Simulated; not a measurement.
# Two states of LiVO$_{2}$

```
CELL_PARAMETERS angstrom
4.91819 0.00000 0.00000
-0.95207 5.17538 0.00000
0.00000 0.00000 18.22979
ATOMIC_POSITIONS crystal
V 0.64665 0.45738 0.49237
O 0.03557 0.69105 0.50641
O 0.32543 0.25452 0.46627
Li 0.42006 0.95337 0.53373
```

Level: PBE, dipole correction along c with an applied field of -0.095 V/Å; 420 eV; 4×4×1 (shifted by 0.5, 0.5, 0 steps) mesh; fermi-dirac occupations (width 0.0109 eV); the program, fixed geometry.

State A: no moments (collinear spin). State B: V1 up (collinear spin).

Question: Compare the two self-consistent states.

Answer: State B is lower by 246.7 meV an atom at zero smearing; in free energy at this smearing B lies -246.2 meV an atom from A.

| state | free energy (meV/atom) | largest moment in a small sphere (μB) | net moment (μB/cell) | gap on mesh (eV) | pressure (GPa) | largest force (eV/Å) |
| --- | --- | --- | --- | --- | --- | --- |
| A | 246.2 | 0.00 | 0.00 | 0.03 (under the smearing) | -2.5 | 4.71 |
| B | 0.0 | 1.43 | 2.00 | 0.24 | -2.3 | 4.35 |

Origin: a slab in vacuum, so it need not be a known compound. Caveats: the exchange-correlation potential is rough where the density is thin; an odd or shifted mesh can miss the band edges, so this level's true gap may be smaller; atoms or cell far from equilibrium; stress is the mean over slab and vacuum; the input typed no starting moments; correlation that this level lacks may open a gap in such a compound; the k mesh is coarse if the cell is a metal.

Timing: of two timed runs behind this (inputs of 4 atoms), the shorter took 2 min of wall time and the longer 2.2 min, on one thread (processor not recorded). The program was a development build.
